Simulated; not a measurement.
MgTe built on the rocksalt prototype, relaxed with r2SCAN: space group Fm-3m (No. 225), cubic; conventional cell a = 5.951 Å, 26.34 Å³ an atom. Mg has 6 Te at 2.98 Å; Te has 6 Mg at 2.98 Å. One-shot G0W0@r2SCAN on a 6×6×6 mesh (contour deformation, no spin-orbit coupling), from an r2SCAN gap of 0.994 eV over the mesh points (the G0W0 gap is indirect on the mesh); the number N of bands summed and the screening cutoff rise together. All values are calculated for a non-magnetic cell, which may be hypothetical.

| N | cutoff (eV) | 1000/N | G0W0 gap (eV) |
| --- | --- | --- | --- |
| 132 | 100 | 7.576 | 1.469 |
| 301 | 180 | 3.322 | 1.576 |

Q: Lay a straight line in 1000/N through these rows.

A: The slope is -0.0252 eV per unit of 1000/N and the intercept 1.660 eV.

Q: Predict the gap at N = 573 (260 eV).

A: 1.660 + (-0.0252) × 1.745 = 1.616 eV; the run gives 1.620 eV, +0.004 eV from the line.

Q: With that run's result added, what limit do the last two rows suggest?

A: Their slope is (1.620 − 1.576)/(1.745 − 3.322) = -0.0279, which meets 1/N = 0 at 1.67 eV, against 1.660 eV from the first line. The slope steepens, so 1/N isn't yet asymptotic and the true limit probably lies higher still; the k mesh isn't extrapolated.

Spin-orbit coupling is left out, which matters wherever the heavy atoms make up the band edges.

Timing: 3 timed runs behind this (inputs of 2 atoms) needed 11 to 28 s of wall time each, on one NVIDIA H100 GPU, with 2 threads of AMD EPYC 7R13 (Zen 3). The hosts were shared with other jobs. The program was a development build.
